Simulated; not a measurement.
# Notes on SbAsS

```
Sb S As
1.0
     7.50548   -0.07825   -0.08243
    -0.09464    9.00066   -0.11824
    -0.04121   -0.04888    3.72390
Sb S As
4 4 4
Direct
  0.13484 0.13900 0.29734
  0.85859 0.86640 0.72159
  0.64767 0.37161 0.22356
  0.35211 0.64829 0.77959
  0.78970 0.02852 0.26648
  0.20247 0.95944 0.75267
  0.29831 0.45099 0.22217
  0.70869 0.53109 0.74568
  0.46860 0.82448 0.25404
  0.51504 0.17575 0.74897
  0.97402 0.67912 0.24899
  0.00917 0.31909 0.72354
```

Method: r2SCAN, no spin polarisation; PAW, plane waves to 500 eV, 3×2×5 (shifted by 0, 0.5, 0 steps) mesh, fermi-dirac occupations (width 0.1 eV), atoms fixed.

Q: How is the charge shared?

A: Bader charges in e: Sb +0.92 to +1.05, As -0.24 to -0.20, S -0.79 to -0.75. In the mean Sb gives up most and S takes most.

Q: What do density and ELF say about some of the short contacts?

A: Sb–S at 2.32 Å: least valence density 0.70 e/Å³ and ELF 0.50 there. Sb–As at 2.46 Å: least valence density 0.61 e/Å³ and ELF 0.67 there. As–S at 2.98 Å: least valence density 0.20 e/Å³ and ELF 0.28 there. These are pseudo-fields; inside the PAW spheres they differ from the all-electron ones.

Q: What happens at the Fermi level?

A: It is a metal, with about 9.1 states/eV a cell as the mean within 0.25 eV of the Fermi level, mostly As p (55 %), S p (21 %) and Sb p (12 %).

Q: Where is the largest force?

A: The largest is on S8: 2.93 eV/Å, components (0.21, 2.93, -0.01). It makes 129° with the line to a nearest neighbour, Sb3 at 2.36 Å.

Q: Is it stable against the elements?

A: 0.62 eV an atom against the elements' usual phases (free molecules for gases, crystals otherwise, with no correction for O₂ or N₂), so at this geometry it isn't bound against them. Relaxing would lower it.

Origin: a known structure type with other elements, at an estimated volume, so it need not be a known compound. Caveats: many states at the Fermi level without spin polarisation, so a magnetic state may lie lower; the k mesh is coarse if the cell is a metal; atoms or cell far from equilibrium.

Time and hardware: the run behind this (12 atoms in its input) needed 3.3 min of wall time on one thread (processor not recorded). The program was a development build.
